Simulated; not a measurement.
## Calculated O-17 NMR of the central transition for Li₆TeO₆

Cell: a Materials Project structure (computed, not necessarily an observed phase), ions relaxed with PBE at fixed cell.

```
Li Te O
1.0
     3.92880    2.26829    2.30989
    -3.92880    2.26829    2.30989
     0.00000   -4.53659    2.30989
Li Te O
6 1 6
Direct
  0.70584 0.90748 0.40885
  0.59115 0.29416 0.09252
  0.09252 0.59115 0.29416
  0.29416 0.09252 0.59115
  0.40885 0.70584 0.90748
  0.90748 0.40885 0.70584
  0.00000 0.00000 0.00000
  0.77677 0.67220 0.06314
  0.93686 0.22323 0.32780
  0.32780 0.93686 0.22323
  0.22323 0.32780 0.93686
  0.06314 0.77677 0.67220
  0.67220 0.06314 0.77677
```

Atoms are numbered from 1 in the order listed; like atoms form one site, named after its first atom.

The numbers come from a DFT calculation (r2SCAN, plane waves and PAW, scalar-relativistic, 500 eV cutoff, Γ-centred 4×4×4 k-points, Fermi–Dirac smearing 0.02 eV).

O-17 has I = 5/2 and Q = -25.58 mb (Pyykkö 2018); at 14.1 T its Larmor frequency is ν₀ = 81.4 MHz. Only the quadrupole interaction is simulated: positions count from each site's isotropic chemical shift, and J coupling is left out, as are shift anisotropy and dipolar coupling, which fast spinning averages.

**Question.** What does the O-17 spectrum (fast magic-angle spinning) show for each site?

**Answer.** 

| site | first shell | C_Q (MHz) | η | P_Q (MHz) | δ_QIS (ppm) | breadth (kHz) |
| --- | --- | --- | --- | --- | --- | --- |
| O | 5 Li at 1.94–2.33 Å, 1 Te at 1.95 Å | -6.74 | 0.11 | 6.75 | -41.3 | 7.43 |

δ_QIS = −(ν_Q²/30ν₀²)[I(I+1) − 3/4](1 + η²/3) × 10⁶ ppm with ν_Q = 3|C_Q|/[2I(2I−1)]; it falls as 1/B₀² in ppm, and the breadth as 1/B₀ in kHz.

At O V_zz points along its one bond to Te (within 1°).

The largest force is 0.5 eV/Å, so the atoms aren't at the calculated equilibrium and relaxing them would move these values. Without spin–orbit coupling the gradients at and beside Te can be off by some per cent, at some sites by more.

Timing: the run behind this (13 atoms in its input) took 24 s on one thread of Arm Neoverse V1. Command: `dft run input.yaml --threads 1 --pin off --max-ram 2560MiB --backend cpu --events-out ev --progress --plain --runs-dir out`. The host was shared with other jobs. The program was a development build.
